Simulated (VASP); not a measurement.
# PbS: harmonic vibrations of a molecule

PbS, molecule in box, 2 atoms in the cell. PBE, harmonic vibrations; PAW potentials S, Pb_d (PBE set).

## Input

INCAR.step1:
```
ALGO = Normal
EDIFF = 1E-8
EDIFFG = -0.002
ENCUT = 400
IBRION = 2
ISIF = 2
ISMEAR = 0
ISYM = 0
LASPH = True
LCHARG = False
LREAL = False
LWAVE = False
NELM = 100
NSW = 150
POTIM = 0.5
PREC = Accurate
SIGMA = 0.01
```

INCAR.step2, as INCAR.step1 but for:
```
- EDIFFG = -0.002
- IBRION = 2
- ISIF = 2
- NSW = 150
- POTIM = 0.5
+ IBRION = 5
+ NFREE = 4
+ NSW = 1
+ POTIM = 0.015
```

KPOINTS:
```
k-points
0
Gamma
  1 1 1
```

POSCAR.step1:
```
PbS
1.0
    9.0000000000      0.0000000000      0.0000000000
    0.0000000000      9.0000000000      0.0000000000
    0.0000000000      0.0000000000     12.0000000000
S Pb
1 1
Direct
    0.5014444400      0.5023333300      0.4075473800
    0.5014444400      0.5023333300      0.5981192900
```

Commands (each step's output is kept before the next begins):
```
cat potpaw_PBE.64/S/POTCAR potpaw_PBE.64/Pb_d/POTCAR > POTCAR
cp INCAR.step1 INCAR
cp POSCAR.step1 POSCAR
mpirun -np 4 vasp_gam > vasp.out
cp CONTCAR POSCAR
cp INCAR.step2 INCAR
mpirun -np 4 vasp_gam > vasp.out
```

## Result

- Vibrations (cm⁻¹; a negative value is imaginary): 420
- Zero-point energy (eV): 0.026
- Translations and rotations, which should read zero (cm⁻¹): -14, -10, 0, 1, 4
- Vibrational entropy at 298 K (meV/K): 0.039
- Displaced cells: 24
- Ionic steps, all stages: 28
- Electronic steps, all stages: 516

VASP 6.6.1 took 576 s on 4 cores (Intel Xeon Platinum 8259CL @ 2.50GHz (Skylake/Cascade Lake)), a shared host.
